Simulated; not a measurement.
ZnO (zincblende), relaxed with r2SCAN. The symmetry is F-43m (No. 216, cubic); conventional cell a = 4.553 Å, 11.80 Å³ an atom. Around Zn lie 4 O at 1.97 Å; around O lie 4 Zn at 1.97 Å.

The axes x, y and z are those of this cell:
```xyz
2
Lattice="0.0000 2.2764 2.2764 2.2764 0.0000 2.2764 2.2764 2.2764 0.0000" Properties=species:S:1:pos:R:3 pbc="T T T"
Zn    0.0000    0.0000    0.0000
O     1.1382    1.1382    1.1382
```

Unstrained: With PBE the gap is 0.698 eV and direct, at Γ. r2SCAN gives a direct gap of 1.129 eV at Γ. The HSE06 gap is direct at Γ: 2.406 eV. Meshes: PBE 10×10×10, r2SCAN 10×10×10, HSE06 6×6×6. Strains are changes of length per length, and xy shears are angles. After each strain the atoms were relaxed again with r2SCAN within the symmetry that the strain leaves, so tilts or polar shifts that break it weren't tested; points keep the names that they have in the unstrained zone. The calculation is spin-unpolarised, and the structure need not be a phase that has been made.

(1) Estimate what xy shear, engineering strain (angle) +2.02 % does to the gap.

(2) Estimate what biaxial -5.01 % in x and y, z held does to the gap.

(3) For epitaxial -3.73 % in the xy plane, how far does the free direction move, and what happens to the gap?

(4) Order the strained cells by their HSE06 gap, smallest first.
A. epitaxial -3.73 % in the xy plane
B. biaxial -5.01 % in x and y, z held
C. xy shear, engineering strain (angle) +2.02 %

Answers

(1) PBE: the gap goes from 0.698 to 0.677 eV (-0.021 eV); with r2SCAN the top three valence levels at Γ, degenerate before, become 1+1+1 from the top over 35 meV. r2SCAN: the gap goes from 1.129 to 1.110 eV (-0.019 eV). HSE06: the gap goes from 2.406 to 2.384 eV (-0.022 eV). The r2SCAN energy rises by 1.0 meV an atom.

(2) PBE: the gap goes from 0.698 to 0.787 eV (+0.089 eV); with r2SCAN the top three valence levels at Γ, degenerate before, become 2+1 from the top over 167 meV. r2SCAN: the gap goes from 1.129 to 1.227 eV (+0.098 eV). HSE06: the gap goes from 2.406 to 2.572 eV (+0.166 eV). The r2SCAN energy rises by 64.5 meV an atom.

(3) The normal strain at zero normal stress is +5.47 %, 1.47 of the in-plane strain with the sign turned. PBE: the gap goes from 0.698 to 0.646 eV (-0.052 eV); with r2SCAN the top three valence levels at Γ, degenerate before, become 2+1 from the top over 299 meV. r2SCAN: the gap goes from 1.129 to 1.083 eV (-0.046 eV). HSE06: the gap goes from 2.406 to 2.368 eV (-0.038 eV).

(4) A (2.37 eV), C (2.38 eV), B (2.57 eV).

The meshes of the hybrids are coarse, so their gaps aren't converged to the digits shown.

The splittings at Γ are without spin-orbit coupling, which regroups them where it is of like size or larger.

Wall time of the runs with 2 atoms in the input: PBE single point (4 runs), 1.1 to 2.3 s each; r2SCAN single point (4 runs), 2.5 to 4 s each; HSE06 single point (4 runs), 15 to 26 s each. They ran on 2 to 4 threads of Arm Neoverse V1 (where recorded). Launch command of the longest: `dft run input.yaml --threads 2 --pin off --max-ram 2211MiB --backend cpu --events-out ev --progress --plain --runs-dir out`. Each time covers all that its run computed. Some hosts were shared with other jobs. The program was a development build.
